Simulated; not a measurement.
A set of 12 reactions (hydrolysis), with CCSD(T)/CBS values in kJ/mol:

| reaction | ΔE |
| --- | --- |
| `NC[SiH2][SiH2]Cl` + H₂O → `O[SiH2][SiH2]Cl` + CH₃NH₂ | -89.5 |
| `[SH][Ge][SH]` + H₂O → `[OH][Ge][SH]` + H₂S | 18.2 |
| `CC(C)(F)S` + H₂O → `CC(O)(F)S` + CH₄ | 4.1 |
| `C[O][Ga]([CH3])[NH2]` + H₂O → `[CH3][Ga]([NH2])[OH]` + CH₃OH | -0.3 |
| `CS(=O)(=O)Cc1ccccc1` + H₂O → `Oc1ccccc1` + `CS(C)(=O)=O` | 42.3 |
| `BC(C)=N` + H₂O → `CC(=N)O` + BH₃ | 9.7 |
| `[OH][GeH]([Cl])[Cl]` + H₂O → `[OH][GeH]([OH])[Cl]` + HCl | 33.7 |
| `N#[C][SnH]([F])[F]` + H₂O → `[OH][SnH]([F])[F]` + `C#N` | -21.2 |
| `[NH2][Ti]([OH])([OH])[F]` + H₂O → `[OH][Ti]([OH])([OH])[F]` + NH₃ | -52.0 |
| `O=CN[SiH2]O` + H₂O → `O[SiH2]O` + `NC=O` | -32.7 |
| `NBC1N[SiH2]1` + H₂O → `OC1N[SiH2]1` + `BN` | 97.8 |
| `[SiH3]/C=C\[SiH2]Cl` + H₂O → `O[SiH2]/C=C/[SiH3]` + HCl | 1.1 |

Program: an electronic-structure code. Geometries: PBE0-D4/def2-TZVP. ΔE: electronic, gas phase. CBS: MP2 limit from def2 TZ/QZ plus the TZ coupled-cluster correction, frozen cores. This one scheme is used for every species. Double bonds are as drawn, so ΔE can hold a change between cis and trans. DFT in def2-TZVPP. B3LYP here is the variant with VWN-RPA as its local correlation; programs differ in this. def2 core potentials past Kr. For Ga, Ge, Sn, Ti outer-core shells are correlated without core-valence functions, which leaves a few kJ/mol of doubt a bond. Scalar relativity is left out up to krypton. One conformer a species, not always the lowest.

Task: Give the mean, mean absolute and largest difference (level minus CCSD(T)/CBS, kJ/mol) for: PBE-D4, PBE0-D4, ωB97M-V, PBE, PBE0, B3LYP, HF/def2-TZVPP, MP2/def2-TZVPP, CCSD(T)/def2-TZVPP, HF/def2-QZVPP, SCS-MP2/def2-QZVPP, HF/CBS(def2), MP2/CBS(def2), CCSD/CBS(def2). (Best estimate.)

Result: Computed: 
| level | mean | mean absolute | largest |
| --- | --- | --- | --- |
| PBE-D4 | -3.4 | 6.3 | -15.3 |
| PBE0-D4 | -2.6 | 5.7 | -11.9 |
| ωB97M-V | -6.2 | 6.2 | -12.7 |
| PBE | -7.4 | 8.1 | -28.6 |
| PBE0 | -6.3 | 7.2 | -24.2 |
| B3LYP | -12.5 | 12.5 | -31.0 |
| HF/def2-TZVPP | -16.3 | 16.3 | -31.5 |
| MP2/def2-TZVPP | -0.7 | 3.0 | 8.5 |
| CCSD(T)/def2-TZVPP | -3.3 | 4.0 | -6.4 |
| HF/def2-QZVPP | -16.2 | 16.2 | -31.7 |
| SCS-MP2/def2-QZVPP | -3.0 | 3.1 | -6.9 |
| HF/CBS(def2) | -16.2 | 16.2 | -31.7 |
| MP2/CBS(def2) | 2.7 | 3.0 | 10.8 |
| CCSD/CBS(def2) | -1.7 | 1.7 | -4.0 |

The largest T1 diagnostic in the set is 0.024, for `[NH2][Ti]([OH])([OH])[F]` (customary mark 0.02).

CCSD(T)/CBS is a level of theory with its own doubt, and the functionals carry their triple-zeta basis error, so these figures describe this set and don't rank the functionals.

Wall times of runs on species here (2 to 21 atoms): PBE-D4/def2-TZVPP single point (36 runs), 0.2 to 15 s each on 2 to 4 threads, plus one NVIDIA H100 GPU for 3 of the runs; CCSD(T)/def2-QZVPP single point (11 runs), 0.95 to 87 s each on 2 threads, plus one NVIDIA H100 GPU for 2 of the runs; MP2/def2-QZVPP single point (24 runs), 4.9 to 38 s each on 2 to 4 threads, plus one NVIDIA H100 GPU for 3 of the runs; PBE0-D4/def2-TZVP vibrational analysis (29 runs), 0.8 s to 3.2 min each on 2 to 4 threads, plus one NVIDIA H100 GPU for 2 of the runs. They ran on various AMD EPYC, Arm Neoverse and Intel Xeon processors (where recorded). Some hosts and some GPUs were shared, and the program was a development build.
